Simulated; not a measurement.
**VSe2: a two-dimensional sheet**

The structure comes from a generated guess, relaxed at this level; another structure or a mixture of phases may lie lower.

These are results of an electronic-structure code, DFT PBE, scalar-relativistic, plane waves, PAW, not measurements. Settings: cutoff 420 eV, Γ-centred mesh 18×18×1 on the computed 3-atom cell, Gaussian smearing of 0.10 eV; collinear spin from starting moments 0.7 0.0 0.0 μB.

This is a two-dimensional sheet: the third axis spans vacuum and isn't periodic.

```
CELL_PARAMETERS angstrom
3.34144 0.00000 0.00000
-1.67072 2.89377 0.00000
0.00000 0.00000 29.44228
ATOMIC_POSITIONS crystal
V 0.00000 0.00000 0.28870
Se 0.66667 0.33333 0.23513
Se 0.33333 0.66667 0.34227
```

The zero of energy is the elements' standard structures at the same level; no fitted shifts are applied.

* Layer group: p-3m1 (No. 72)
* In-plane cell: a = 3.341 Å, b = 3.341 Å, γ = 120.0°
* Area per atom: 3.22 Å²
* Thickness between the outermost nuclei: 3.15 Å
* Energy over the elements: −0.70 eV/atom
* Band gap over mesh and path: none (metal or semimetal)
* Net moment per atom: 0.20 μB
* Moment by site: V 0.6 μB
* Density of states at the Fermi level: 1.4 states/eV per cell
* Löwdin character within 0.5 eV of the Fermi level: V 3d 78 %, Se 4p 20 %
* Bader charges (e): V1 1.28, Se2 -0.64, Se3 -0.64

The last run used collinear spin, an 18×18×1 mesh for its 3-atom cell and Gaussian smearing of 0.10 eV. No Hubbard U is applied to the 3d shell of V. The reference form of Se is held partly by dispersion forces, which this level lacks. The magnetic state reached may not be the lowest. Site moments count only spheres around the atoms; the net moment includes the space between them.

One of the runs behind this (3 atoms in its input, 3 SCF iterations), took 2.4 min (wall time) on one thread of Intel Xeon at 2.7 GHz, with a peak memory of 0.83 GiB. Command: `dft run input.yaml --threads 1 --pin off --max-ram 2560MiB --backend cpu --events-out ev --progress --plain --runs-dir out`. The host was shared with other jobs. The program was a development build.
